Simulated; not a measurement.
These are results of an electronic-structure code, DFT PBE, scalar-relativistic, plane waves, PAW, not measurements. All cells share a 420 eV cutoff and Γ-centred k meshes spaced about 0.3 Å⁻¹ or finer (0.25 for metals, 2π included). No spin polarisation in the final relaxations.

All energies are static (0 K, no zero-point motion). All come from trial cells, and lower structures may exist.

Problem. These unrelaxed guesses for GeSe₅ are each relaxed within their symmetry. Order them by the energy at which they end, lowest first.
A.

```cif
data_structure
_symmetry_space_group_name_H-M 'P2'
_symmetry_Int_Tables_number 3
_cell_length_a 5.2100
_cell_length_b 4.1000
_cell_length_c 7.3600
_cell_angle_alpha 90.000
_cell_angle_beta 90.000
_cell_angle_gamma 90.000
_cell_volume 157.22
loop_
_atom_site_label
_atom_site_type_symbol
_atom_site_symmetry_multiplicity
_atom_site_Wyckoff_symbol
_atom_site_fract_x
_atom_site_fract_y
_atom_site_fract_z
_atom_site_occupancy
Ge1 Ge 1 a 0.00000 0.00000 0.00000 1
Se1 Se 2 e 0.64500 0.28000 0.87800 1
Se2 Se 2 e 0.17300 0.72000 0.74900 1
Se3 Se 1 b 0.00000 0.00000 0.50000 1
```

B.

```cif
data_structure
_symmetry_space_group_name_H-M 'R3m:H'
_symmetry_Int_Tables_number 160
_cell_length_a 6.8114
_cell_length_b 6.8114
_cell_length_c 14.1374
_cell_angle_alpha 90.000
_cell_angle_beta 90.000
_cell_angle_gamma 120.000
_cell_volume 568.03
loop_
_atom_site_label
_atom_site_type_symbol
_atom_site_symmetry_multiplicity
_atom_site_Wyckoff_symbol
_atom_site_fract_x
_atom_site_fract_y
_atom_site_fract_z
_atom_site_occupancy
Ge1 Ge 3 a 0.33333 0.66667 0.32166 1
Se1 Se 9 b 0.47724 0.52276 0.03800 1
Se2 Se 3 a 0.33333 0.66667 0.85747 1
Se3 Se 3 a 0.33333 0.66667 0.51105 1
```

C.

```cif
data_structure
_symmetry_space_group_name_H-M 'P-3m1'
_symmetry_Int_Tables_number 164
_cell_length_a 3.7500
_cell_length_b 3.7500
_cell_length_c 12.6000
_cell_angle_alpha 90.000
_cell_angle_beta 90.000
_cell_angle_gamma 120.000
_cell_volume 153.45
loop_
_atom_site_label
_atom_site_type_symbol
_atom_site_symmetry_multiplicity
_atom_site_Wyckoff_symbol
_atom_site_fract_x
_atom_site_fract_y
_atom_site_fract_z
_atom_site_occupancy
Ge1 Ge 1 a 0.00000 0.00000 0.00000 1
Se1 Se 2 d 0.66667 0.33333 0.89000 1
Se2 Se 2 d 0.33333 0.66667 0.69000 1
Se3 Se 1 b 0.00000 0.00000 0.50000 1
```

Solution. A (ends in P2, 0 meV/atom), C (ends in P-3m1, 52 meV/atom), B (ends in R-3m, 154 meV/atom).

Weakly bound directions are ill-defined at this level, which has no dispersion term (P2, P-3m1), and this can change margins and order among such cells. With atoms moved at random, P2 came back. Without a clear test, and held by symmetry: P-3m1 and R-3m. Some candidate types were left out of the draw beforehand, so a known form may be missing.

Cost: 6 of the runs behind this (PBE cell relaxation; inputs of 6 atoms) needed 42 s to 2.3 min of wall time each (median 82 s), on 1 to 4 threads of Intel Xeon Platinum 8259CL (Skylake/Cascade Lake). Launch command of the longest: `dft run input.yaml --threads 1 --pin off --max-ram 2560MiB --backend cpu --events-out ev --progress --plain --runs-dir out`. The hosts were shared, and the program was a development build.
